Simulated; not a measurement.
Trial structure of GaBSb₂, not yet relaxed:

```cif
data_structure
_symmetry_space_group_name_H-M 'P-4m2'
_symmetry_Int_Tables_number 115
_cell_length_a 3.9394
_cell_length_b 3.9394
_cell_length_c 5.5712
_cell_angle_alpha 90.000
_cell_angle_beta 90.000
_cell_angle_gamma 90.000
_cell_volume 86.46
loop_
_atom_site_label
_atom_site_type_symbol
_atom_site_symmetry_multiplicity
_atom_site_Wyckoff_symbol
_atom_site_fract_x
_atom_site_fract_y
_atom_site_fract_z
_atom_site_occupancy
Ga1 Ga 1 c 0.50000 0.50000 0.50000 1
B1 B 1 a 0.00000 0.00000 0.00000 1
Sb1 Sb 2 g 0.50000 0.00000 0.75000 1
```

Level of theory: DFT PBE, scalar-relativistic, plane waves, PAW. Cutoff 420 eV; k points 4×4×4 on the computed 4-atom cell (Γ-centred); Gaussian smearing, width 0.10 eV; no spin polarisation.

Energies over the elements count from the elements' standard structures at the same level, with no fitted energy shifts.

Problem. Estimate its pressure, forces and energy as it stands.

Solution. The pressure is 10.4 GPa (the mean over three directions, positive in compression), the largest force is 3.59 eV/Å, and the energy is +0.52 eV/atom against the elements. The shortest distance is 2.41 Å.

Problem. How much does it gain on relaxing, and where does it end?

Solution. Relaxing gains about 0.26 eV/atom (the start's value is from the coarse mesh, so the gain is rough) in 10 ionic steps and ends at +0.26 eV/atom on the finer mesh. The symmetry stays P-4m2 (No. 115). The volume per atom grows by 9.7 %, from 21.6 to 23.7 Å³. The shortest distance goes from 2.41 Å (B–Sb and Ga–Sb) to 2.37 Å (B–Sb). Conventional cell: a = 4.020 Å, c = 5.868 Å. Ga has 4 Sb at 2.61 Å; around B lie 4 Sb at 2.37 Å; around Sb lie 2 B at 2.37 Å and 2 Ga at 2.61 Å.

The last run used a 12×12×8 mesh (in the run's order of axes) for its 4-atom cell and Gaussian smearing of 0.10 eV. Spin–orbit coupling, which can matter for Sb, is left out. The relaxation can't lower the symmetry of the start. Symmetry constrained the relaxation, so the result can be a saddle point.

Wall time of the runs with 4 atoms in the input, where recorded: PBE single point, 2.7 s; PBE cell relaxation (2 runs), 16 s to 1.9 min each. They ran on one thread of Intel Xeon Platinum 8488C (Sapphire Rapids). Launch command: `dft run input.yaml --threads 1 --pin off --max-ram 2560MiB --backend cpu --events-out ev --progress --plain --runs-dir out`. This isn't a like-for-like benchmark. The hosts were shared, and the program was a development build.
